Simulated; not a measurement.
Method: DFT PBE, scalar-relativistic, plane waves, PAW. Settings: cutoff 420 eV, Γ-centred meshes spaced at most about 0.3 Å⁻¹, and about 0.25 Å⁻¹ or finer for metals (2π included), Gaussian smearing. No spin polarisation in the final relaxations.

Temperature and zero-point effects are left out.

Two relaxed structures of HfSi5:

A.

```xyz
6
Lattice="-2.2986 2.2986 5.2378 2.2986 -2.2986 5.2378 2.2986 2.2986 -5.2378" Properties=species:S:1:pos:R:3 pbc="T T T"
Hf    0.0000    0.0000    0.0000
Si    2.2986    0.0000    3.8213
Si    2.2986    0.0000    1.4164
Si    0.0000    2.2986    1.4164
Si    0.0000    2.2986    3.8213
Si    0.0000    0.0000    5.2378
```

B.

```xyz
6
Lattice="5.4451 0.0000 0.0000 -2.7226 4.7156 0.0000 0.0000 0.0000 4.1097" Properties=species:S:1:pos:R:3 pbc="T T T"
Hf    0.0000    0.0000    2.0548
Si    2.7226    0.0000    2.0548
Si   -1.3613    2.3578    2.0548
Si    1.3613    2.3578    2.0548
Si    0.0000    3.1437    0.0000
Si    2.7226    1.5719    0.0000
```

Question: Which would you expect to be lower, and how large is the difference?

Answer: A is lower, by 164 meV/atom. A has space group I4/mmm (No. 139), 18.4 Å³/atom and no gap on its mesh; B has space group P6/mmm (No. 191), 17.6 Å³/atom and no gap. Counting Si atoms around Hf (those within 1.25 times the shortest such distance or 1.15 times the sum of covalent radii; a plus sign parts nearer from farther groups), A has Hf 8+4 and B has Hf 6. A holds Si–Si pairs (shortest 2.40 Å); in B the shortest Si–Si distance is 2.59 Å, near bonding range too. The lower one is the more open, so pressure narrows the difference. Even the lower one lies +0.30 eV/atom against the reference forms of the elements (uncorrected), so neither is stable at this level. In A, Hf is surrounded by 8 Si at 2.70 Å and 4 Si at 3.25 Å; Si on a site of symmetry 2mm is surrounded by 1 Si at 2.40 Å, 2 Hf at 2.70 Å and 3 Si at 2.70–2.83 Å; Si on a site of symmetry 4/mmm is surrounded by 8 Si at 2.70 Å and 4 Hf at 3.25 Å. In B, Hf has 6 Si at 2.72 Å; Si on a site of symmetry mmm is surrounded by 8 Si at 2.59–2.72 Å and 2 Hf at 2.72 Å; Si on a site of symmetry -6m2 is surrounded by 6 Si at 2.59 Å. Both come from invented guesses. A third cell relaxed alike, in P-6m2, lies 202 meV/atom below the lower of the two.

These runs have no spin–orbit coupling, which can matter for Hf. Cells relaxed within their symmetry can be saddle points.

Cost: 3 of the runs behind this (PBE cell relaxation; inputs of 6 atoms) took 72 s to 2.3 min of wall time each, on one thread of AMD EPYC 7R32 (Zen 2). Launch command: `dft run input.yaml --threads 1 --pin off --max-ram 2560MiB --backend cpu --events-out ev --progress --plain --runs-dir out`. The hosts were shared, and the program was a development build.
